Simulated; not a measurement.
## H started on an O site in monoclinic HfO2, 96 atoms, charge −1

All numbers below come from DFT, PBEsol, PAW, plane waves.

Command:

```sh
dft run in.yaml --threads 8 --pin off --max-ram 118750MiB --runs-dir r --events-out ev --progress --plain --backend cuda --devices 0, --max-vram 170GiB
```

The input less its lattice and atoms:

```yaml
crystal:
  symmetry: { detect: false }
kpoints:
  mp_grid: { grid: [1, 1, 1], shift: [0.25, 0.25, 0.25] }
hamiltonian:
  xc: pbesol
total_charge: -1
scf:
  occupations: { method: fermi_dirac, width: 0.01 }
relax:
  f_tol: 0.03
  max_steps: 80
  escape_saddle: false
  adjacent_minimum: "off"
output:
  forces: true
  eigenvalues: true
  populations: true
  charged_corrections: { epsilon: 18 }
```

Start:

```xyz
96
Lattice="10.1920 0.0000 -0.0281 0.0000 10.3531 0.0000 -1.7307 0.0000 10.3983" Properties=species:S:1:pos:R:3 pbc="T T T"
Hf    1.2195    0.2203    1.1113
Hf    0.3453    0.2170    6.2675
Hf    1.2124    5.4189    1.0973
Hf    0.3634    5.3829    6.2966
Hf    6.3138    0.2185    1.0616
Hf    5.4691    0.2008    6.2535
Hf    6.3407    5.4038    1.0751
Hf    5.4735    5.3953    6.2672
Hf    3.4498    2.7955    1.5137
Hf    2.5751    2.8149    6.7238
Hf    3.4272    7.9949    1.4730
Hf    2.5472    7.9647    6.7221
Hf    8.5171    2.8366    1.5113
Hf    7.6947    2.7700    6.7033
Hf    8.5281    8.0069    1.5215
Hf    7.6972    7.9804    6.6825
Hf    2.9981    4.9334    4.1435
Hf    2.1633    4.9606    9.2836
Hf    3.0060   10.1268    4.1120
Hf    2.1505   10.1399    9.2957
Hf    8.1072    4.9566    4.0845
Hf    7.2166    4.9569    9.2711
Hf    8.1272   10.1258    4.1243
Hf    7.2143   10.1223    9.2664
Hf    0.7855    2.3807    3.7187
Hf   -0.0736    2.3438    8.9137
Hf    0.8205    7.5377    3.6574
Hf   -0.0982    7.5531    8.9038
Hf    5.9114    2.3921    3.6690
Hf    5.0427    2.3263    8.8818
Hf    5.8849    7.5211    3.6193
Hf    5.0765    7.5532    8.8691
O     0.1020    1.7484    1.7609
O    -0.8033    1.7616    6.9695
O     0.0684    6.9187    1.7585
O    -0.7952    6.9466    6.9412
O     5.1335    1.7452    1.7454
O     4.2803    1.7282    6.9808
O     5.1616    6.9400    1.7477
O     4.3265    6.9466    6.9841
O     4.6049    4.3178    0.8255
O     4.6284    9.4997    0.7998
O     3.7305    9.5219    6.0069
O     9.7394    4.3370    0.7999
O     8.8336    4.3382    6.0008
O     9.6824    9.5231    0.7635
O     8.8061    9.5140    5.9848
O     4.1787    3.4760    3.4228
O     3.3029    3.4606    8.6337
O     4.1768    8.6197    3.3997
O     3.2709    8.6218    8.6262
O     9.2653    3.4162    3.4052
O     8.3556    3.4671    8.6142
O     9.2688    8.6328    3.3662
O     8.3804    8.6196    8.5876
O    -0.3871    0.8532    4.3960
O    -1.2231    0.8659    9.5671
O    -0.3727    6.0444    4.3441
O    -1.2303    6.0090    9.5357
O     4.7212    0.8643    4.3513
O     3.8552    0.8401    9.5333
O     4.7182    6.0272    4.3920
O     3.8860    5.9850    9.5602
O     1.8715    3.9191    2.5019
O     1.0003    3.9341    7.6685
O     1.8472    9.0752    2.4936
O     0.9926    9.0949    7.6592
O     6.9741    3.9290    2.5075
O     6.1017    3.9533    7.6585
O     6.9386    9.1181    2.4594
O     6.1150    9.1234    7.6645
O     2.7847    1.3719    0.1059
O     1.9489    1.3806    5.2899
O     2.7748    6.4873    0.1229
O     1.9394    6.4975    5.3111
O     7.9103    1.3435    0.0923
O     7.0071    1.3647    5.2779
O     7.8873    6.5087    0.1028
O     7.0597    6.4968    5.2766
O     2.3446    1.2607    2.6981
O     1.5011    1.2497    7.8862
O     2.3825    6.4076    2.7137
O     1.5199    6.4127    7.8525
O     7.4799    1.2518    2.6843
O     6.5662    1.2628    7.8681
O     7.4520    6.4304    2.6551
O     6.6071    6.4006    7.8509
O     1.4060    3.8424    5.0899
O     0.5782    3.8061   10.2680
O     1.4115    9.0398    5.1155
O     0.5747    8.9857   10.2531
O     6.5422    3.8369    5.1090
O     5.6531    3.8689   10.2875
O     6.5154    9.0122    5.0561
O     5.6782    8.9944   10.2942
H     3.7217    4.3243    6.0008
```

Steps:

```tsv
step	energy less the first (eV)	largest force component (eV/Å)
start	0.000	1.226
1	-0.816	1.016
2	-1.117	0.466
3	-1.130	0.493
4	-1.257	0.142
5	-1.268	0.091
6	-1.274	0.041
7	-1.276	0.022
```

End:

```
Hf O H
1.0
    10.19203    0.00000   -0.02812
     0.00000   10.35305    0.00000
    -1.73065    0.00000   10.39827
Hf O H
32 63 1
Direct
  0.13836 0.02118 0.10358
  0.13936 0.02395 0.60406
  0.13913 0.52124 0.10392
  0.14995 0.51926 0.60614
  0.63797 0.02158 0.10447
  0.63869 0.02392 0.60475
  0.63789 0.52080 0.10360
  0.63996 0.52293 0.60560
  0.36183 0.27414 0.14511
  0.36047 0.28038 0.64854
  0.36096 0.77123 0.14581
  0.36073 0.77468 0.64590
  0.86188 0.27135 0.14611
  0.86233 0.27304 0.64565
  0.86088 0.77100 0.14701
  0.86433 0.77149 0.64658
  0.35908 0.47969 0.39797
  0.36079 0.47957 0.88942
  0.36151 0.98028 0.39645
  0.36039 0.98012 0.89544
  0.86568 0.47762 0.39799
  0.86112 0.47833 0.89643
  0.86059 0.97915 0.39680
  0.86094 0.97819 0.89622
  0.14089 0.22709 0.35413
  0.13877 0.22874 0.85504
  0.13803 0.72970 0.35444
  0.13865 0.72753 0.85364
  0.63806 0.23025 0.35356
  0.63869 0.22767 0.85303
  0.63780 0.72748 0.35596
  0.63788 0.72970 0.85377
  0.03565 0.16768 0.17060
  0.03421 0.16735 0.67200
  0.03538 0.66870 0.17103
  0.03732 0.66730 0.67110
  0.53499 0.16805 0.17066
  0.53714 0.17189 0.66946
  0.53424 0.66578 0.17343
  0.53388 0.66845 0.67107
  0.46574 0.41717 0.07474
  0.46439 0.91748 0.07959
  0.46487 0.92069 0.57934
  0.96436 0.41879 0.08018
  0.96795 0.41702 0.57927
  0.96410 0.91773 0.08034
  0.96460 0.91895 0.57949
  0.46665 0.33640 0.32469
  0.46578 0.33055 0.82896
  0.46403 0.83083 0.33043
  0.46515 0.83432 0.82894
  0.96542 0.33090 0.32914
  0.96058 0.32934 0.83139
  0.96360 0.83205 0.33004
  0.96420 0.83122 0.82958
  0.03380 0.08249 0.42071
  0.03454 0.08003 0.92159
  0.03726 0.58219 0.42118
  0.03427 0.58173 0.92181
  0.53570 0.08279 0.42017
  0.53503 0.08156 0.92146
  0.53313 0.57957 0.42755
  0.53577 0.58301 0.91984
  0.22250 0.37893 0.24072
  0.21035 0.37668 0.74663
  0.22390 0.87903 0.23981
  0.22279 0.88212 0.74052
  0.72475 0.37915 0.23960
  0.72065 0.37972 0.73899
  0.72201 0.87821 0.24088
  0.72388 0.87910 0.73956
  0.27634 0.12950 0.00987
  0.27491 0.13067 0.50943
  0.27639 0.62919 0.00936
  0.27715 0.63540 0.50694
  0.77624 0.12873 0.01036
  0.77659 0.13009 0.50990
  0.77605 0.62920 0.01099
  0.77476 0.62826 0.51201
  0.27774 0.12105 0.25906
  0.27728 0.12286 0.75899
  0.27637 0.61996 0.25981
  0.27881 0.62824 0.76006
  0.77582 0.12092 0.25997
  0.77743 0.12045 0.76049
  0.77600 0.62093 0.26223
  0.77581 0.62092 0.76040
  0.22363 0.37111 0.48790
  0.22365 0.37181 0.99156
  0.22276 0.87391 0.48967
  0.22356 0.87114 0.99000
  0.72425 0.37184 0.49016
  0.72386 0.37068 0.98981
  0.72384 0.87015 0.49010
  0.72312 0.87085 0.99089
  0.48080 0.39129 0.55726
```

The run converged.

Time: 9.4 s of wall time on one NVIDIA GB200 with 8 processor threads, on a host shared with other runs; peak host memory 2 GiB.

How much energy did the relaxation gain, and which atom moved most?

1.28 eV in 7 steps, from a start with small random displacements; atom 96 (H) moved 0.41 Å, the median atom 0.04 Å (drift of the whole cell removed).

The one k point has no symmetry partners, which can distort the end along one axis.
